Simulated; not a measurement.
Method: DFT PBE, scalar-relativistic, plane waves, PAW. All cells share a 420 eV cutoff and Γ-centred k meshes spaced at most about 0.3 Å⁻¹ (about 0.25 or finer for metals, 2π included). No spin polarisation.

Each guess is relaxed in cell and atoms at zero pressure, on a coarse mesh first where it starts far from rest and then on a converged one. The steps can't lower the symmetry of the start, but it can rise. Energies are static (0 K, no zero-point motion).

Two unrelaxed guesses for Si4Sn:

A.

```cif
data_structure
_symmetry_space_group_name_H-M 'Im-3m'
_symmetry_Int_Tables_number 229
_cell_length_a 5.5319
_cell_length_b 5.5319
_cell_length_c 5.5319
_cell_angle_alpha 90.000
_cell_angle_beta 90.000
_cell_angle_gamma 90.000
_cell_volume 169.29
loop_
_atom_site_label
_atom_site_type_symbol
_atom_site_symmetry_multiplicity
_atom_site_Wyckoff_symbol
_atom_site_fract_x
_atom_site_fract_y
_atom_site_fract_z
_atom_site_occupancy
Si1 Si 8 c 0.25000 0.25000 0.25000 1
Sn1 Sn 2 a 0.00000 0.00000 0.00000 1
```

B.

```cif
data_structure
_symmetry_space_group_name_H-M 'R-3m:H'
_symmetry_Int_Tables_number 166
_cell_length_a 2.9097
_cell_length_b 2.9097
_cell_length_c 33.6009
_cell_angle_alpha 90.000
_cell_angle_beta 90.000
_cell_angle_gamma 120.000
_cell_volume 246.37
loop_
_atom_site_label
_atom_site_type_symbol
_atom_site_symmetry_multiplicity
_atom_site_Wyckoff_symbol
_atom_site_fract_x
_atom_site_fract_y
_atom_site_fract_z
_atom_site_occupancy
Si1 Si 6 c 0.33333 0.66667 0.06120 1
Si2 Si 6 c 0.66667 0.33333 0.13181 1
Sn1 Sn 3 a 0.00000 0.00000 0.00000 1
```

Question: Which guess leads to the lower structure, and by how much?

Answer: B ends lower, by 0.78 eV/atom. A: Im-3m at 16.9 Å³/atom → Im-3m at 23.3 Å³/atom; B: R-3m at 16.4 Å³/atom → R-3m at 19.1 Å³/atom. Counting Si atoms around Sn (those within 1.25 times the shortest such distance or 1.15 times the sum of covalent radii), the end of A has Sn 8 and the end of B has Sn 6. End of A. Conventional cell: a = 6.154 Å. Si is surrounded by 2 Sn at 2.66 Å and 6 Si at 3.08 Å; around Sn lie 8 Si at 2.66 Å. End of B. Conventional cell: a = 3.765 Å, c = 23.328 Å. Si on its first site has 3 Si at 2.42 Å and 3 Sn at 2.93 Å; Si on its second site is surrounded by 3 Si at 2.42 Å and 3 Si at 2.78 Å; around Sn lie 6 Si at 2.93 Å.

Cells without such a test can be saddle points. Shaken at random and relaxed again, the end of B falls into a cell with space group R-3m (No. 166), 121 meV/atom lower and the lowest form computed, so it is a saddle point or a shallow minimum. Even the lowest of the cells shown lies +0.32 eV/atom against the elements. Some types were kept out of the candidates beforehand, so the set may lack a known form.
